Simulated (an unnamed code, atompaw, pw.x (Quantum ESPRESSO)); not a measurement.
## What a changed setting does to a pw.x run (fcc Si)

Potential: PAW, atompaw 4.2.0.5, LDA (PW92); core [Ne], reference 3s2 3p2; waves: 3s (bound): rc 2.30 bohr; 3s channel at -0.15 Ry: rc 2.05 bohr; 3p (bound): rc 2.30 bohr; 3p channel at 0.15 Ry: rc 2.25 bohr; 3d channel at 0.2 Ry: rc 2.30 bohr; local part: troulliermartins scheme with l = 3 at 0.5 Ry, radius 1.95 bohr; core correction: smooth core density matched at 1.45 bohr; augmentation: besselshape compensation charge, radius 1.75 bohr; PAW radius 2.30 bohr; waves and projectors: custom rrkj gramschmidtortho.

The reference run (k-mesh 15³, cutoffs 40/400 Ry, Fermi–Dirac 0.01 Ry, mixing_beta 0.4, conv_thr 1e-9, no spin) gives 1.21 GPa at 13.850 Å³/atom, where all-electron LAPW gives 0.45 GPa. This run, with its own iteration cap, changes k-mesh shift to 1.

```
&control
  calculation='scf', prefix='x', pseudo_dir='./', outdir='./tmp', tstress=.true., disk_io='none'
/
&system
  ibrav=0, nat=1, ntyp=1, ecutwfc=40, ecutrho=400, nbnd=9,
  occupations='smearing', smearing='fd', degauss=0.01
/
&electrons
  conv_thr=1e-09, mixing_beta=0.4, electron_maxstep=60
/
ATOMIC_SPECIES
Si 1.0 Si.UPF
CELL_PARAMETERS angstrom
  0.00000000 1.90607474 1.90607474
  1.90607474 0.00000000 1.90607474
  1.90607474 1.90607474 0.00000000
ATOMIC_POSITIONS crystal
Si 0.0000 0.0000 0.0000
K_POINTS automatic
15 15 15 1 1 1
```

```bash
pw.x < Si.scf.in > Si.scf.out
```

Question: How does the run end?

Answer: It converges in 7 iterations; the free energy moves by -1.8 meV/atom and the pressure by +0.06 GPa.

```
Message from routine setup:
     using ibrav=0 with symmetry is DISCOURAGED, use correct ibrav instead
     lattice parameter (alat)  =       5.0939  a.u.
     unit-cell volume          =      93.4644 (a.u.)^3
     number of electrons       =         4.00
     number of Kohn-Sham states=            9
     kinetic-energy cutoff     =      40.0000  Ry
     charge density cutoff     =     400.0000  Ry
     scf convergence threshold =      1.0E-09
     Exchange-correlation= SLA PW NOGX NOGC
     number of k points=   344  Fermi-Dirac smearing, width (Ry)=  0.0100
     negative rho (up, down):  5.660E-02 0.000E+00
     iteration #  1     ecut=    40.00 Ry     beta= 0.40
     negative rho (up, down):  6.092E-02 0.000E+00
     total energy              =     -44.61390730 Ry
     estimated scf accuracy    <       0.00429208 Ry
     iteration #  2     ecut=    40.00 Ry     beta= 0.40
     negative rho (up, down):  6.645E-02 0.000E+00
     total energy              =     -44.61330097 Ry
     estimated scf accuracy    <       0.00126073 Ry
     iteration #  3     ecut=    40.00 Ry     beta= 0.40
     negative rho (up, down):  6.640E-02 0.000E+00
     total energy              =     -44.61337634 Ry
     estimated scf accuracy    <       0.00000363 Ry
     iteration #  4     ecut=    40.00 Ry     beta= 0.40
     negative rho (up, down):  6.649E-02 0.000E+00
     total energy              =     -44.61337943 Ry
     estimated scf accuracy    <       0.00000012 Ry
     iteration #  5     ecut=    40.00 Ry     beta= 0.40
     negative rho (up, down):  6.609E-02 0.000E+00
     total energy              =     -44.61337942 Ry
     estimated scf accuracy    <       0.00000022 Ry
     iteration #  6     ecut=    40.00 Ry     beta= 0.40
     negative rho (up, down):  6.610E-02 0.000E+00
     total energy              =     -44.61337945 Ry
     estimated scf accuracy    <          4.5E-09 Ry
     iteration #  7     ecut=    40.00 Ry     beta= 0.40
     negative rho (up, down):  6.607E-02 0.000E+00
     the Fermi energy is    11.3290 ev
!    total energy              =     -44.61337945 Ry
     estimated scf accuracy    <          5.7E-10 Ry
     smearing contrib. (-TS)   =      -0.00190285 Ry
     convergence has been achieved in   7 iterations
     negative rho (up, down):  6.607E-02 0.000E+00
          total   stress  (Ry/bohr**3)                   (kbar)     P=       12.69
     Message from routine punch:
     Nothing written, as per user request (disk_io='none')
```

The run took about 16 s on one core of a shared host (Intel(R) Xeon(R) Platinum 8559C, 192 threads, 1488 GiB, load 86).

The version of Quantum ESPRESSO was 7.5.
